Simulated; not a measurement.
# AlPO4: a closer look at a trial structure, part 3 of 3

The task, for AlPO4: see whether it has a gap, which orbitals make up the states near it and how charge is shared, tighten the relaxation, compute its phonons and get the carriers' masses.

DFT PBE, scalar-relativistic, plane waves, PAW. Earlier steps stand in the parts before.

## 4. Force constants and dispersion

input.yaml

```yaml
crystal:
  lattice:
    - [0.0, 3.7768488998, 3.7768488998]
    - [3.7768488998, 0.0, 3.7768488998]
    - [3.7768488998, 3.7768488998, 0.0]
  atoms:
    - { symbol: Al, position: [0.0, 0.0, 0.0] }
    - { symbol: P, position: [0.25, 0.25, 0.25] }
    - { symbol: O, position: [0.1329083234, 0.1329083234, 0.1329083234] }
    - { symbol: O, position: [0.1329083234, 0.1329083234, 0.6012750297] }
    - { symbol: O, position: [0.1329083234, 0.6012750297, 0.1329083234] }
    - { symbol: O, position: [0.6012750297, 0.1329083234, 0.1329083234] }
basis:
  ecutwfc: 420
kpoints:
  mp_grid: { grid: [6, 6, 6] }
hamiltonian:
  xc: pbe
scf:
  occupations: { method: fixed }
output:
  eigenvalues: true
phonons:
  method: dfpt
  dielectric: true
  rigid_motions: translations
  eigenvectors: true
  qmesh: [2, 2, 2]
  temperatures: { t_max: 1000, t_step: 100 }
  qpath:
    path:
      - [[0.0, 0.0, 0.0], [-0.5, -0.5, 0.0], [-0.375, -0.375, 0.25]]
      - [[-0.375, 0.0, 0.375], [0.0, 0.0, 0.0], [0.0, 0.0, 0.5], [-0.5, -0.25, 0.25], [-0.5, -0.5, 0.0]]
    npoints: 8
```

Command:

```console
dft run input.yaml --threads 1 --pin off --max-ram 2048MiB --backend cpu --events-out ev --progress --plain --runs-dir out
```

Output:

```text
Warning: phonons: the dynamical matrix that this run interpolates holds no multipole term above the dipole-dipole one, and a site of this crystal is no centre of inversion, so its interpolated transverse optical and acoustic branches and sound speeds can stay off near Gamma, and the density of states and the thermodynamics with them. What a run solves at a wave vector of phonons.qpoints, Gamma apart, where the deck admits one, is free of this, and under fd what a larger phonons.supercell samples
Warning: RAYON_NUM_THREADS=1 ignored (pool sized by the plan → 1); use --threads N
Engine: dft, aarch64-unknown-linux-gnu
Pseudopotentials: kind: paw
Pseudopotential: Al, paw, valence charge 3, recommended cutoff 420 eV (normal), Al.paw
Pseudopotential: P, paw, valence charge 5, recommended cutoff 420 eV (normal), P.paw
Pseudopotential: O, paw, valence charge 6, recommended cutoff 420 eV (normal), O.paw
Functional definition: PBE
  parameter kappa = 0.804
  parameter beta = 0.06672455060314922
  exchange = pbe_x(kappa = kappa, mu = beta*pi^2/3)
  correlation = pbe_c(beta = beta)
Crystal: 6 atoms, lattice volume = 107.750 Å³
Basis set: ecut = 420 eV, 2085 PW (Γ), exchange–correlation on 72×72×72 points (8 copies of the dense FFT grid, shifted against one another)
Bands: 22, of which v1, the nominal top of the filled ones, is band 16 counted from 1 (15 counted from 0)
Symmetry: 24 space group operations
k-points: 68 of 216 (irreducible under 2 space group operations, time reversal used)
Non-local potential: Al, projectors of the file, l = 0: 2, l = 1: 2, l = 2: 1
Non-local potential: P, projectors of the file, l = 0: 2, l = 1: 2, l = 2: 2
Non-local potential: O, projectors of the file, l = 0: 2, l = 1: 2, l = 2: 1
PAW form: soft (Blöchl's): semilocal exchange-correlation on the pseudo side does not see the compensation charge
PAW one-centre angular grid: Al, 110 points (default); XC on 64 Gauss nodes
PAW one-centre angular grid: P, 110 points (default); XC on 64 Gauss nodes
PAW one-centre angular grid: O, 110 points (default); XC on 64 Gauss nodes
Initial density: superposition of atomic densities (neutral atoms: chi_scale 0, normalization atom), corrected by the library's trained network
Initial wavefunctions: pseudopotential atomic-orbital guess
Functional: x = pbe(κ = 0.804, μ = 0.2195149727645171), c = pbe(β = 0.06672455060314922)
SCF iter   1: F=—  HF=-3568.731490 eV  |F-HF|=—  |Δ(HF+E_count)|=         —  Δρ=1.02e-3  dr2=4.22e-4  ethr=1.77e-3  ⟨swp⟩=5.4  Hψ=7833  notcnv=0  defer=234
preconditioner: auto → none  [insulator: Δε(μ)=5.311 eV  Ē_g=16.296 eV  n_scr=14 (ndim 8)  ℏωp=20.2 eV  f_vac=0.343  ε∞_Penn≈2.5]
SCF iter   2: F=—  HF=-3568.733215 eV  |F-HF|=—  |Δ(HF+E_count)|=   1.73e-3  Δρ=4.94e-4  dr2=8.00e-5  ethr=1.32e-6  ⟨swp⟩=3.2  Hψ=3676  notcnv=0  defer=272
SCF iter   3: F=—  HF=-3568.733624 eV  |F-HF|=—  |Δ(HF+E_count)|=   4.08e-4  Δρ=2.55e-4  dr2=2.30e-5  ethr=2.50e-7  ⟨swp⟩=2.0  Hψ=2522  notcnv=0  defer=270
SCF iter   4: F=—  HF=-3568.733747 eV  |F-HF|=—  |Δ(HF+E_count)|=   1.23e-4  Δρ=3.55e-5  dr2=1.20e-6  ethr=7.19e-8  ⟨swp⟩=2.3  Hψ=2412  notcnv=0  defer=263
SCF iter   5: F=—  HF=-3568.733751 eV  |F-HF|=—  |Δ(HF+E_count)|=   4.25e-6  Δρ=1.30e-5  dr2=1.01e-7  ethr=3.76e-9  ⟨swp⟩=2.2  Hψ=2342  notcnv=0  defer=207
SCF iter   6: F=—  HF=-3568.733751 eV  |F-HF|=—  |Δ(HF+E_count)|=   3.28e-9  Δρ=4.07e-6  dr2=6.72e-9  ethr=3.16e-10  ⟨swp⟩=2.1  Hψ=2429  notcnv=0  defer=205
SCF iter   7: F=—  HF=-3568.733751 eV  |F-HF|=—  |Δ(HF+E_count)|=   7.01e-9  Δρ=4.38e-7  dr2=1.27e-10  ethr=2.10e-11  ⟨swp⟩=2.1  Hψ=2425  notcnv=0  defer=202
SCF iter   8: F=-3568.733751 eV  HF=-3568.733751 eV  |F-HF|=9.09e-12  |Δ(HF+E_count)|=  1.14e-10  Δρ=1.48e-7  dr2=1.54e-11  ethr=1.00e-12  ⟨swp⟩=16.6  Hψ=11720  notcnv=0
SCF 1 converged in 8 iterations: F = -3568.733751 eV  dr2 = 1.54e-11
NSCF: frozen V_eff on 2 k-points
DFPT response loops at Γ: preconditioner auto → none (the input reference at scf.mixing.eps_inf says where Resta's filter doesn't serve); β = 0.50; Broyden in place of MSR1
NSCF: frozen V_eff on 16 k-points
NSCF: frozen V_eff on 224 k-points
DFPT response loops at q = (0, 0, -0.5) (fractional): mixed as the last ones told, above
NSCF: frozen V_eff on 224 k-points
DFPT response loops at q = (0, -0.5, -0.5) (fractional): mixed as the last ones told, above
SCF converged after 8 iterations
Free energy (F): -3568.733751 eV
Harris-Foulkes:  -3568.733751 eV  (|F-HF|=9.09e-12)
Internal energy: -3568.733751 eV  (E = F + TS)
E sigma→0 (E₀):  -3568.733751 eV
Fermi energy:    -0.238202 eV
--- Per-component energies (eV) ---
  E_band       = -235.055416
  E_kinetic    = 816.452754
  E_local      = -2749.337192  (includes V_loc(G=0)·N_el)
  E_nonlocal   = 232.155388
  E_hartree    = 1046.946462
  E_xc         = -398.886868
  E_vxc        = -469.508909  (∫ρ·V_xc dr)
  E_paw        = -1672.939825  (= ΣΔE_a)
  E_vpaw       = -158.720376  (= ΣTr[D̂ρ^β])
  E_aug_tail   = 0.010171  (compensation charges beyond the density's cutoff)
  E_ewald      = -843.134641
  E_smearing   = -0.000000  (= −TS)
  E_closure    = -0.000000  (closes the sum)
  Σ components = -3568.733751   (vs F -3568.733751, Δ=0.00e0)
--- Band table (eV; the first three rows and the last of 68) ---
  k-point 0: bands = ["-20.5037", "-17.8737", "-17.8737", "-17.8737", "-9.9789", "-6.2099", "-6.2099", "-6.2099", "-2.7689", "-2.7689", "-2.3116", "-2.3116", "-2.3116", "-0.2431", "-0.2431", "-0.2431", "5.0870", "8.2576", "8.3583", "8.3583", "8.3583", "11.6069"]
  k-point 1: bands = ["-20.4712", "-17.9482", "-17.8755", "-17.8755", "-9.7867", "-6.3073", "-6.1625", "-6.1625", "-2.7451", "-2.7451", "-2.5520", "-2.3129", "-2.3129", "-0.4284", "-0.4284", "-0.2418", "5.4338", "8.1909", "8.6499", "8.6499", "8.6949", "10.5570"]
  k-point 2: bands = ["-20.4014", "-18.0989", "-17.8791", "-17.8791", "-9.3479", "-6.5621", "-6.0643", "-6.0643", "-2.9952", "-2.6802", "-2.6802", "-2.3134", "-2.3134", "-0.8077", "-0.8077", "-0.2394", "6.2777", "8.0055", "8.8851", "9.3281", "9.3281", "10.1760"]
  k-point 67: bands = ["-20.3637", "-18.1758", "-17.8809", "-17.8809", "-9.0832", "-6.7388", "-6.0134", "-6.0134", "-3.2005", "-2.6350", "-2.6350", "-2.3121", "-2.3121", "-1.0080", "-1.0080", "-0.2382", "7.0753", "7.6137", "8.4488", "9.7814", "9.7814", "10.9447"]
--- Phonons (Γ-DFPT): 3 representative perturbations + reference, on 68 of 216 k-points (Σ response iterations 11) ---
  k mesh reduced under 2 symmetry operations, with k and −k counted as one. Each operation leaves every solved perturbation unchanged. A smaller set is not considered because the run solves the response to a homogeneous field
  ASR residual: 1.028e-3 → 0.000e0 eV/Å²; symmetrization residual: 2.388e-6 eV/Å²
  ASR residual per site (eV/Å²): 1.03e-3 2.88e-7 2.30e-4 2.30e-4 2.30e-4 2.30e-4
  Γ frequencies (cm⁻¹): -83.26 -83.26 -83.26 0.00 0.00 0.00 357.13 357.13 397.73 397.73 397.73 677.41 677.41 677.41 1106.62 1106.62 1106.62 1151.35
  ε∞ (high-frequency dielectric tensor):
        2.021490    -0.000000    -0.000000
        0.000000     2.021490    -0.000000
       -0.000000    -0.000000     2.021490
  softest optical mode at Γ: -83.26 cm⁻¹; the repairs (sum rule, projections) moved no ω² at Γ by more than (3.33 cm⁻¹)²
  Born effective charges Z* (e; rows j = field, columns β = displacement):
    site 0:
         3.01010    0.00000   -0.00000
        -0.00000    3.01010   -0.00000
         0.00000   -0.00000    3.01010
    site 1:
         3.68612    0.00000   -0.00000
        -0.00000    3.68612   -0.00000
         0.00000   -0.00000    3.68612
    site 2:
        -1.67405   -0.72210   -0.72210
        -0.72210   -1.67405   -0.72210
        -0.72210   -0.72210   -1.67405
    site 3:
        -1.67405   -0.72210    0.72210
        -0.72210   -1.67405    0.72210
         0.72210    0.72210   -1.67405
    site 4:
        -1.67405    0.72210   -0.72210
         0.72210   -1.67405    0.72210
        -0.72210    0.72210   -1.67405
    site 5:
        -1.67405    0.72210    0.72210
         0.72210   -1.67405   -0.72210
         0.72210   -0.72210   -1.67405
  Z* charge neutrality: 3.340e-5 e pre-enforcement
  k-mesh period / interband length: 32.0 Å / 1.05 Å = 30.63 at k = (0.0000, 0.0000, 0.0000), direct gap 5.330 eV — 14 or more, which is no proof of convergence
  optical modes at Γ without the LO–TO term, one row a degenerate level:
      ω (cm⁻¹)  modes    IR ((D/Å)²/amu)
        -83.26      3             0.0000
        357.13      2             0.0000
        397.73      3            27.6829
        677.41      3             0.8738
       1106.62      3            91.5872
       1151.35      1             0.0000
  optical modes at Γ + LO–TO along q̂ = [1.0000, 0.0000, 0.0000]:
      ω (cm⁻¹)  modes    IR ((D/Å)²/amu)
        -83.26      3             0.0000
        357.13      2             0.0000
        397.73      2            18.4553
        476.50      1             5.2632
        677.41      2             0.5825
        679.33      1             0.2426
       1106.62      2            61.0582
       1151.35      1             0.0000
       1243.09      1            34.5422
  optical modes at Γ + LO–TO along q̂ = [0.0000, 1.0000, 0.0000]:
      ω (cm⁻¹)  modes    IR ((D/Å)²/amu)
        -83.26      3             0.0000
        357.13      2             0.0000
        397.73      2            18.4553
        476.50      1             5.2632
        677.41      2             0.5825
        679.33      1             0.2426
       1106.62      2            61.0582
       1151.35      1             0.0000
       1243.09      1            34.5422
  optical modes at Γ + LO–TO along q̂ = [0.0000, 0.0000, 1.0000]:
      ω (cm⁻¹)  modes    IR ((D/Å)²/amu)
        -83.26      3             0.0000
        357.13      2             0.0000
        397.73      2            18.4553
        476.50      1             5.2632
        677.41      2             0.5825
        679.33      1             0.2426
       1106.62      2            61.0582
       1151.35      1             0.0000
       1243.09      1            34.5422
--- Phonons (arbitrary-q DFPT): 3 irreducible q on the 2×2×2 mesh ---
  q = [0.0000, 0.0000, 0.0000] (star 1, of the zone-centre solve; hermiticity 6.10e-8, symmetrization 7.96e-9): -83.26 -83.26 -83.26 -0.00 -0.00 0.00 357.13 357.13 397.73 397.73 397.73 677.41 677.41 677.41 1106.62 1106.62 1106.62 1151.35
  q = [0.0000, 0.0000, -0.5000] (star 4, 5 solved perturbations in 384 linear systems a pass and spin channel, the states on 112 of 216 k-point pairs; hermiticity 1.52e-6, symmetrization 5.49e-7): -82.88 -36.43 -36.43 184.07 184.07 282.14 339.62 339.62 388.92 388.92 433.80 636.29 677.00 677.00 1107.28 1107.28 1167.00 1238.58
  q = [0.0000, -0.5000, -0.5000] (star 3, 6 solved perturbations in 332 linear systems a pass and spin channel, the states on 112 of 216 k-point pairs; hermiticity 1.61e-6, symmetrization 3.23e-7): -54.17 -54.17 156.87 213.57 213.57 271.73 324.70 358.30 369.11 369.11 494.07 583.12 680.27 680.27 1109.06 1109.06 1172.59 1247.08
  sum rule: each row above includes the acoustic sum rule's correction from the zone centre's row sums; it moved no ω² by more than (3.22 cm⁻¹)²
  mesh force constants: q→R imaginary residual 4.84e-18; ASR residual 1.028e-3 → 0.000e0 eV/Å²; symmetrization residual 3.197e-14 eV/Å²
  interpolated dispersion: 51 rows × 18 modes
  density of states and harmonic sums: on the 14×14×14 q-mesh, interpolated from the force constants of a 2×2×2 supercell (with the dipole–dipole term)
  largest difference from the sums on the solved wave vectors: F 3.77e-1 eV, S 5.36e-4 and C_V 1.59e-4 eV/K
  zero-point energy: 0.573846 eV/cell   skipped modes (ω ≤ 0): 148, of them read as no rigid motion or as one in doubt: 145 (1.158e0 modes/cell left out, lowest -83.26 cm⁻¹)   left out of the sums: 6.44e-2 of the cell's modes: C_V's classical limit lies that fraction below 3 k_B per atom; for a crystal, a wire or a layer, F and S can be off by more, and a phonons.interpolated_qmesh denser along its periods is the remedy for the sampling
```

It took 5.1 min on 1 thread of Arm Neoverse V1, shared host; peak memory 0.89 GiB.

Frequencies at the path's corners, from the force constants of the 2×2×2 mesh (cm⁻¹):

```
point                                                                  frequencies
    X  54i 54i 157 214 214 272 325 358 369 369 494 583 680 680 1109 1109 1173 1247
    U  58i 126 143 186 212 244 337 359 374 394 463 567 679 703 1108 1119 1168 1236
    K  58i 126 143 186 212 244 337 359 374 394 463 567 679 703 1108 1119 1168 1236
    L  83i 36i 36i 184 184 282 340 340 389 389 434 636 677 677 1107 1107 1167 1239
    W  114 115 122 163 223 241 335 362 386 391 459 555 692 697 1112 1119 1168 1234
```

Phonon density of states in bins of 40 cm⁻¹:

(bin centre (cm⁻¹), share of modes (%)): (-80, 2.0), (-40, 3.5), (0, 1.5), (40, 2.3), (80, 3.9), (120, 5.4), (160, 5.3), (200, 5.0), (240, 3.8), (280, 0.6), (320, 2.7), (360, 10.0), (400, 9.5), (440, 3.8), (480, 1.8), (520, 0.0), (560, 1.4), (600, 2.5), (640, 1.4), (680, 9.8), (720, 1.6), (760, 0.0), (800, 0.0), (840, 0.0), (880, 0.0), (920, 0.0), (960, 0.0), (1000, 0.0), (1040, 0.0), (1080, 0.0), (1120, 11.1), (1160, 5.6), (1200, 0.0), (1240, 5.6)

With imaginary modes the harmonic sums leave part of the spectrum out, so they are not quoted.

## 5. Seeking the band edges over the whole zone

input.yaml

```yaml
crystal:
  lattice:
    - [0.0, 3.7763627493, 3.7763627493]
    - [3.7763627493, 0.0, 3.7763627493]
    - [3.7763627493, 3.7763627493, 0.0]
  atoms:
    - { symbol: Al, position: [0.0, 0.0, 0.0] }
    - { symbol: P, position: [0.25, 0.25, 0.25] }
    - { symbol: O, position: [0.1329036797, 0.1329036797, 0.1329036797] }
    - { symbol: O, position: [0.1329036797, 0.1329036797, 0.6012889609] }
    - { symbol: O, position: [0.1329036797, 0.6012889609, 0.1329036797] }
    - { symbol: O, position: [0.6012889609, 0.1329036797, 0.1329036797] }
basis:
  ecutwfc: 420
kpoints:
  mp_grid: { grid: [6, 6, 6] }
  band_path: { path: [VBM, CBM], npoints: 2 }
hamiltonian:
  xc: pbe
scf:
  occupations: { method: gaussian, width: 0.02 }
output:
  forces: false
  stress: false
  eigenvalues: true
checkpoint:
  read: start.run
  write: ck
  compress: false
  write_wavefunctions: false
  write_every: 100000
```

Command:

```console
dft run input.yaml --threads 1 --pin off --max-ram 2048MiB --backend cpu --events-out ev --progress --plain --runs-dir out
```

Output, cut to the lines that bear on the results:

```text
[...]
SCF converged after 3 iterations
Free energy (F): -3568.733675 eV
[...]
E sigma→0 (E₀):  -3568.733675 eV
Fermi energy:    2.426248 eV
[...]
--- Band table (eV; the first three rows and the last of 16) ---
  k-point 0: bands = ["-20.5031", "-17.8722", "-17.8722", "-17.8722", "-9.9774", "-6.2083", "-6.2083", "-6.2083", "-2.7676", "-2.7676", "-2.3098", "-2.3098", "-2.3098", "-0.2407", "-0.2407", "-0.2407", "5.0882", "8.2623", "8.3626", "8.3626", "8.3626", "11.6041"]
[...]
```

Run time: 13 s. Hardware: 1 thread of Arm Neoverse V1, shared host; peak memory 0.29 GiB.

start.run is the saved state of the run that this one goes on from.

## 6. Levels beside the edges

input.yaml: that of step 5 with these lines changed.

```diff
@@ -16,3 +16,2 @@
   mp_grid: { grid: [6, 6, 6] }
-  band_path: { path: [VBM, CBM], npoints: 2 }
 hamiltonian:
@@ -25,2 +24,35 @@
   eigenvalues: true
+  eigenstates:
+    kpoints:
+      - [0.0, 0.0, 0.4375]
+      - [0.0, 0.012020536, 0.449520536]
+      - [0.0, -0.012020536, 0.425479464]
+      - [0.012020536, 0.0, 0.449520536]
+      - [-0.012020536, 0.0, 0.425479464]
+      - [0.012020536, 0.012020536, 0.4375]
+      - [-0.012020536, -0.012020536, 0.4375]
+      - [0.008499802, 0.008499802, 0.454499605]
+      - [-0.008499802, -0.008499802, 0.420500395]
+      - [0.008499802, 0.016999605, 0.445999802]
+      - [-0.008499802, -0.016999605, 0.429000198]
+      - [0.016999605, 0.008499802, 0.445999802]
+      - [-0.016999605, -0.008499802, 0.429000198]
+      - [0.013880119, 0.013880119, 0.451380119]
+      - [-0.013880119, -0.013880119, 0.423619881]
+      - [0.0, 0.0, 0.0]
+      - [0.0, 0.012020536, 0.012020536]
+      - [0.0, -0.012020536, -0.012020536]
+      - [0.012020536, 0.0, 0.012020536]
+      - [-0.012020536, 0.0, -0.012020536]
+      - [0.012020536, 0.012020536, 0.0]
+      - [-0.012020536, -0.012020536, 0.0]
+      - [0.008499802, 0.008499802, 0.016999605]
+      - [-0.008499802, -0.008499802, -0.016999605]
+      - [0.008499802, 0.016999605, 0.008499802]
+      - [-0.008499802, -0.016999605, -0.008499802]
+      - [0.016999605, 0.008499802, 0.008499802]
+      - [-0.016999605, -0.008499802, -0.008499802]
+      - [0.013880119, 0.013880119, 0.013880119]
+      - [-0.013880119, -0.013880119, -0.013880119]
+    e_range: [-6.823757, 6.823757]
 checkpoint:
```

Command:

```console
dft run input.yaml --threads 1 --pin off --max-ram 2048MiB --backend cpu --events-out ev --progress --plain --runs-dir out
```

Output:

```text
[... 34 lines left out ...]
SCF 1 converged in 3 iterations: F = -3568.733675 eV  dr2 = 2.29e-9
NSCF: frozen V_eff on 30 k-points
SCF converged after 3 iterations
Free energy (F): -3568.733675 eV
Harris-Foulkes:  -3568.733675 eV  (|F-HF|=9.40e-10)
Internal energy: -3568.733675 eV  (E = F + TS)
E sigma→0 (E₀):  -3568.733675 eV
Fermi energy:    2.426248 eV
--- Per-component energies (eV) ---
  E_band       = -235.003483
  E_kinetic    = 816.493793
  E_local      = -2749.140528  (includes V_loc(G=0)·N_el)
  E_nonlocal   = 232.168624
  E_hartree    = 1046.856307
  E_xc         = -398.896549
  E_vxc        = -469.520175  (∫ρ·V_xc dr)
  E_paw        = -1672.949248  (= ΣΔE_a)
  E_vpaw       = -158.730452  (= ΣTr[D̂ρ^β])
  E_aug_tail   = 0.010168  (compensation charges beyond the density's cutoff)
  E_ewald      = -843.276242
  E_smearing   = -0.000000  (= −TS)
  E_closure    = -0.000000  (closes the sum)
  Σ components = -3568.733675   (vs F -3568.733675, Δ=0.00e0)
--- Band table (eV; the first three rows and the last of 16) ---
  k-point 0: bands = ["-20.5031", "-17.8722", "-17.8722", "-17.8722", "-9.9774", "-6.2083", "-6.2083", "-6.2083", "-2.7676", "-2.7676", "-2.3098", "-2.3098", "-2.3098", "-0.2407", "-0.2407", "-0.2407", "5.0882", "8.2623", "8.3626", "8.3626", "8.3626", "11.6041"]
  k-point 1: bands = ["-20.4705", "-17.9467", "-17.8740", "-17.8740", "-9.7851", "-6.3057", "-6.1609", "-6.1609", "-2.7438", "-2.7438", "-2.5503", "-2.3112", "-2.3112", "-0.4260", "-0.4260", "-0.2394", "5.4349", "8.1954", "8.6543", "8.6543", "8.6991", "10.5565"]
  k-point 2: bands = ["-20.4007", "-18.0976", "-17.8776", "-17.8776", "-9.3462", "-6.5603", "-6.0626", "-6.0626", "-2.9938", "-2.6788", "-2.6788", "-2.3117", "-2.3117", "-0.8056", "-0.8056", "-0.2370", "6.2792", "8.0090", "8.8850", "9.3328", "9.3328", "10.1805"]
  k-point 15: bands = ["-20.3099", "-18.2677", "-17.8879", "-17.8877", "-8.4996", "-7.4100", "-5.8398", "-5.8154", "-3.0868", "-3.0281", "-2.5994", "-2.4645", "-2.0999", "-1.1321", "-0.8575", "-0.8297", "7.9499", "8.3691", "9.0288", "9.1803", "10.3254", "10.6119"]
```

Wall time 10 s (1 thread of Arm Neoverse V1, shared host); peak memory 0.29 GiB.

The search puts the valence top at k = (0.000, 0.000, 0.438) and the conduction bottom at (0.000, 0.000, 0.000), 5.32 eV apart.

Curvature masses (electron masses; step 0.02 1/Å; n/a where the band is flat or the point is no extremum):

```
 carrier  band     x     y     z  [110]  [101]  [011]  [111]
    hole    16  1.53  1.53  1.53   2.74   1.06   1.06   1.18
electron    17  0.60  0.60  0.60   0.60   0.60   0.60   0.60
```

## 7. Summary of results

The summary covers parts 1 to 3.

| quantity | value |
| --- | --- |
| gap | 5.33 eV, indirect on the path |
| Bader charges | Al +2.58, P +3.85, O -1.61 e |
| highest frequency on the q mesh (Γ without the LO field) | 1247 cm⁻¹ |
| lowest mode on the q mesh | 83i cm⁻¹ at q = (0.000, 0.000, 0.000) |
| gap over the zone | 5.32 eV, indirect |
| valence top, conduction bottom (fractional k) | (0.000, 0.000, 0.438), (0.000, 0.000, 0.000) |
| hole masses | 1.06 to 2.74 m0 along the directions sampled |
| electron masses | 0.60 to 0.60 m0 along the directions sampled |

It has a gap of 5.33 eV, with the valence top between Γ and L and the conduction bottom at Γ on the path. Of the projected weight, the top eV of the valence band is O 2p (98 %), and the lowest eV of the conduction band Al 3s (40 %) and Al 3p (24 %). By Bader's charges (3.9 e at most) the bonding is largely ionic. The structure is dynamically unstable: at q = (0.00, 0.00, 0.00) a mode is imaginary, 83i cm⁻¹, so the cell with that distortion lies lower. The q mesh is coarse, so values between its points are rough. Electron masses come out at 0.60 and hole masses at 1.06 to 2.74 m0. These cover the sampled directions only.
